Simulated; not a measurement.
Input and command of a calculation (plane waves; scalar-relativistic PAW potentials unless the input names others):

```yaml
crystal:
  lattice:
    - [-2.8481522078, 2.8481522078, 2.2875203614]
    - [2.8481522078, -2.8481522078, 2.2875203614]
    - [2.8481522078, 2.8481522078, -2.2875203614]
  atoms:
    - { symbol: Sc, position: [0.5, 0.5, 0.0] }
    - { symbol: Sc, position: [0.25, 0.75, 0.5] }
    - { symbol: H, position: [0.2507059424, 0.2507059424, 0.5014118848] }
    - { symbol: H, position: [0.7492940576, 0.7492940576, 0.4985881152] }
    - { symbol: H, position: [0.4992940576, 0.5007059424, 0.5] }
    - { symbol: H, position: [1.0007059424, -0.0007059424, 0.5] }
basis:
  ecutwfc: 420
kpoints:
  mp_grid: { grid: [10, 10, 10] }
hamiltonian:
  xc: pbe
  hubbard: { sites: [{ species: Sc, l: d, u_eff: 20.0 }] }
scf:
  occupations: { method: gaussian, width: 0.1 }
  max_iter: 50
output:
  forces: true
  eigenvalues: true
  stress: true
```

```bash
dft run input.yaml --threads 1 --pin off --max-ram 2560MiB --backend cpu --events-out ev --progress --plain --runs-dir out
```

Abridged log:
```
Basis set: ecut = 420 eV, 1479 PW (Γ), exchange–correlation on 64×64×64 points (8 copies of the dense FFT grid, shifted against one another)
Bands: 19, of which v1, the nominal top of the filled ones, is band 13 counted from 1 (12 counted from 0)
Symmetry: 8 space group operations
k-points: 102 of 1000 (time reversal used)
SCF iter   1: F=—  HF=-4317.731953 eV  |F-HF|=—  |Δ(HF+E_count)|=         —  Δρ=9.78e-2  dr2=1.15e1  ethr=3.10e-3  ⟨swp⟩=5.8  Hψ=10538  notcnv=0  defer=2
SCF iter   2: F=—  HF=-4315.114338 eV  |F-HF|=—  |Δ(HF+E_count)|=    2.62e0  Δρ=5.70e-2  dr2=4.50e0  ethr=3.10e-3  ⟨swp⟩=3.4  Hψ=4943  notcnv=0  defer=128
SCF iter   3: F=—  HF=-4313.565177 eV  |F-HF|=—  |Δ(HF+E_count)|=    1.55e0  Δρ=1.69e-2  dr2=1.72e-1  ethr=3.10e-3  ⟨swp⟩=6.2  Hψ=6459  notcnv=0  defer=144
SCF iter   4: F=—  HF=-4313.539273 eV  |F-HF|=—  |Δ(HF+E_count)|=   2.59e-2  Δρ=4.15e-3  dr2=2.28e-2  ethr=6.62e-4  ⟨swp⟩=4.3  Hψ=3863  notcnv=0  defer=139
SCF iter   5: F=—  HF=-4313.532118 eV  |F-HF|=—  |Δ(HF+E_count)|=   7.15e-3  Δρ=7.35e-4  dr2=8.25e-4  ethr=8.76e-5  ⟨swp⟩=3.4  Hψ=3203  notcnv=0  defer=135
SCF iter   6: F=—  HF=-4313.532016 eV  |F-HF|=—  |Δ(HF+E_count)|=   1.02e-4  Δρ=1.90e-4  dr2=5.56e-5  ethr=3.17e-6  ⟨swp⟩=2.4  Hψ=2573  notcnv=0  defer=134
SCF iter   7: F=—  HF=-4313.532013 eV  |F-HF|=—  |Δ(HF+E_count)|=   2.41e-6  Δρ=5.39e-5  dr2=3.36e-6  ethr=2.14e-7  ⟨swp⟩=2.1  Hψ=2411  notcnv=0  defer=132
SCF iter   8: F=—  HF=-4313.532013 eV  |F-HF|=—  |Δ(HF+E_count)|=   3.98e-7  Δρ=9.14e-6  dr2=1.28e-7  ethr=1.29e-8  ⟨swp⟩=2.2  Hψ=2369  notcnv=0  defer=132
SCF iter   9: F=-4313.532013 eV  HF=-4313.532013 eV  |F-HF|=4.17e-10  |Δ(HF+E_count)|=   1.79e-9  Δρ=1.80e-6  dr2=3.50e-9  ethr=3.85e-10  ⟨swp⟩=17.1  Hψ=14631  notcnv=0
SCF 1 converged in 9 iterations: F = -4313.532013 eV  dr2 = 3.50e-9
SCF converged after 9 iterations
Free energy (F): -4313.532013 eV
Harris-Foulkes:  -4313.532013 eV  (|F-HF|=4.17e-10)
Internal energy: -4313.522111 eV  (E = F + TS)
E sigma→0 (E₀):  -4313.527062 eV
Entropy (-TS):   -0.009902 eV (-1.650 meV/atom)
Fermi energy:    9.787849 eV
--- Forces (eV/Å), atoms counted from 1 ---
  atom   1  Sc     0.00000000     0.00000000     0.00000000
  atom   2  Sc     0.00000000     0.00000000     0.00000000
  atom   3  H     -0.97609121    -0.97609121     0.00000000
  atom   4  H      0.97609121     0.97609121     0.00000000
  atom   5  H     -0.97609121     0.97609121     0.00000000
  atom   6  H      0.97609121    -0.97609121     0.00000000
--- Stress (GPa, compression-positive) ---
       51.287976       0.000000       0.000000
        0.000000      51.287976       0.000000
        0.000000       0.000000      19.855072
  P = ⅓ Tr σ = 40.8103 GPa (408.103 kbar)
Occupation matrices written to <dir>
```

Q: Find the fault.

A: The fault is an enormous or negative U (hamiltonian.hubbard: not typed → {"sites": [{"species": "Sc", "l": "d", "u_eff": 20.0}]}, the first being the value of the sound run). Setting it back cures it. The run converged all the same, with an energy at zero smearing 3.2 eV/atom above the reference's (the Hamiltonian itself differs), pressure 40.81 GPa, largest force 1.380 eV/Å, no gap on the mesh, so convergence alone doesn't show that an input is right. A reference run on usual settings, whose relaxation ended at this geometry, converged, and the end of its own relaxation has pressure 0.00 GPa, largest force 0.000 eV/Å, no gap on the mesh.

Time: 23 s on 1 thread of Arm Neoverse V2, with other jobs on the host, peak memory 0.5 GiB.